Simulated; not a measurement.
All numbers below come from DFT PBE, scalar-relativistic, plane waves, PAW. All cells share a 420 eV cutoff and Γ-centred k meshes spaced about 0.3 Å⁻¹ or finer (0.25 for metals, 2π included). No spin polarisation.

Temperature and zero-point effects are left out.

Two relaxed structures of HgPtSeF3:

1.

Space group P4mm (No. 99). a = 4.061 Å, b = 4.061 Å, c = 7.311 Å, α = 90.00°, β = 90.00°, γ = 90.00°
| atom | site | symmetry | x | y | z |
| --- | --- | --- | --- | --- | --- |
| Hg | 1b | 4mm | 0.5000 | 0.5000 | 0.6942 |
| Pt | 1a | 4mm | 0.0000 | 0.0000 | 0.7157 |
| Se | 1a | 4mm | 0.0000 | 0.0000 | 0.0257 |
| F | 2c | 2mm. | 0.0000 | 0.5000 | 0.0737 |
| F | 1a | 4mm | 0.0000 | 0.0000 | 0.4451 |

2.

Space group Immm (No. 71). a = 4.964 Å, b = 5.165 Å, c = 8.952 Å, α = 90.00°, β = 90.00°, γ = 90.00°
| atom | site | symmetry | x | y | z |
| --- | --- | --- | --- | --- | --- |
| Hg | 2a | mmm | 0.0000 | 0.0000 | 0.0000 |
| Pt | 2c | mmm | 0.5000 | 0.5000 | 0.0000 |
| Se | 2d | mmm | 0.0000 | 0.5000 | 0.0000 |
| F | 4i | mm2 | 0.0000 | 0.0000 | 0.7208 |
| F | 2b | mmm | 0.5000 | 0.0000 | 0.0000 |

Problem. Which form is favoured at zero pressure, and by what margin per atom?

Solution. Cell 1 is lower, by 190 meV/atom. Cell 1 has space group P4mm (No. 99), 20.1 Å³/atom and no gap on its mesh; cell 2 has space group Immm (No. 71), 19.1 Å³/atom and no gap. The shortest distance is 1.98 Å (Pt–F) in cell 1 and 1.98 Å (Pt–F) in cell 2. In cell 1, around Hg lie 4 Pt at 2.88 Å; Pt has 1 F at 1.98 Å, 1 Se at 2.27 Å and 4 Hg at 2.88 Å; around Se lie 4 F at 2.06 Å and 1 Pt at 2.27 Å; F on a site of symmetry 2mm is surrounded by 2 Se at 2.06 Å; 1 more site not described. In cell 2, Hg is surrounded by 4 F at 2.48–2.50 Å and 2 Se at 2.58 Å; Pt has 2 F at 1.98 Å, 2 Se at 2.48 Å and 2 F at 2.58 Å; Se has 2 Pt at 2.48 Å and 2 Hg at 2.58 Å; F on a site of symmetry mm2 has 1 Pt at 1.98 Å and 1 Hg at 2.50 Å; 1 more site not described. Both come from trial cells of a structure search, whose lowest cell (P1, 20.8 Å³/atom) lies 28 meV/atom below the lower of the two.

Weakly bound directions are ill-defined at this level, which has no dispersion term (P4mm), and this can change margins and order among such cells. Spin–orbit coupling, which can matter for Hg and Pt, is left out. In P4mm, Immm an odd number of electrons in the primitive cell allows no gap without spin; a larger cell or a magnetic state could open one. Trial moments fell under 0.15 μB along the way in P4mm and Immm; another start might hold them. With atoms moved at random, cell 1 (by 28 meV/atom) fell into a lower structure. Cell 2 had no clear such test and can be a saddle point. Some types were kept out of the candidates beforehand, so the set may lack a known form.

Wall-clock times, where recorded: PBE single point (4 runs, 6 atoms), 56 to 83 s each on one thread; PBE cell relaxation (3 runs, 6 atoms), 1.8 to 4.6 min each on 1 to 4 threads; PBE phonon run, 16 min on 3 threads. They ran on Arm Neoverse V1. Launch command of the longest: `dft run input.yaml --threads 3 --pin off --max-ram 7680MiB --backend cpu --events-out ev --progress --plain --runs-dir out`. Each time covers all that its run computed. The hosts were shared with other jobs. The program was a development build.
